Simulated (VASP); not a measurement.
The system is CaPtCl4.

```xyz
6
Lattice="4.1596 0.0000 0.0000 -2.0798 3.6023 0.0000 0.0000 0.0000 8.8610" Properties=species:S:1:pos:R:3 pbc="T T T"
Ca    0.0000    0.0000    4.4305
Pt    0.0000    0.0000    0.0000
Cl    0.0000    2.4016    6.5850
Cl    0.0000    2.4016    2.2760
Cl    2.0798    1.2008    6.5850
Cl    2.0798    1.2008    2.2760
```

The cell was built by a generator and needn't be a form met in nature.

- Program: VASP 6.6.1
- Task: relaxation of cell and atoms
- Functional: PBE
- Potentials or basis: VASP PAW PBE potentials, release 64 (Ca_sv, Pt, Cl)
- Cutoff: 600 eV
- k mesh: 7 × 7 × 3
- Occupations: gaussian, width 0.05 eV
- Spin: no spin polarisation

At the start: pressure 9.6 GPa; volume 22.13 Å³/atom.

Task: How do energy, volume and symmetry change on relaxing?

Result: Over 17 steps the energy falls by 777.3 meV/atom and the volume is 21.87 Å³/atom (-1.2 %); space group P6/mmm (No. 191, to 0.05 Å).

The path:
```tsv
step	energy change (eV)	largest force (eV/Å)	pressure (GPa)	volume (Å³)
1	0.0000	0.6998	9.65	132.78
2	-3.0540	0.2856	-1.14	158.18
3	-3.4547	0.0796	-4.40	173.59
4	-3.4513	0.1060	-4.04	171.27
5	-4.0814	0.1786	-3.71	156.67
6	-4.3821	0.4648	-2.72	145.26
7	-4.0533	0.9228	4.43	122.48
8	-4.4208	0.6050	-1.65	138.98
9	-4.4225	0.5871	-1.88	140.10
10	-4.5657	0.5137	0.33	131.22
11	-4.5771	0.4693	1.34	128.16
12	-4.6477	0.1865	0.63	129.65
13	-4.6612	0.0114	0.26	130.65
14	-4.6613	0.0031	0.25	130.70
15	-4.6635	0.0019	-0.17	131.73
16	-4.6639	0.0004	-0.05	131.44
17	-4.6640	0.0003	0.01	131.23
```

Final structure:
```xyz
6
Lattice="4.8413 0.0000 0.0000 -2.4206 4.1926 0.0000 0.0000 0.0000 6.4653" Properties=species:S:1:pos:R:3 pbc="T T T"
Ca    0.0000    0.0000    3.2327
Pt    0.0000    0.0000    0.0000
Cl    0.0000    2.7951    4.8797
Cl    0.0000    2.7951    1.5857
Cl    2.4206    1.3975    4.8797
Cl    2.4206    1.3975    1.5857
```

The PBE cell relaxation behind this (6 atoms in its input) took 16 min on one MPI rank of Intel Xeon 6975P-C (Granite Rapids). Launch command: `mpirun -np 1 vasp_std > vasp.out`. The host was shared with other jobs, which can slow a run.
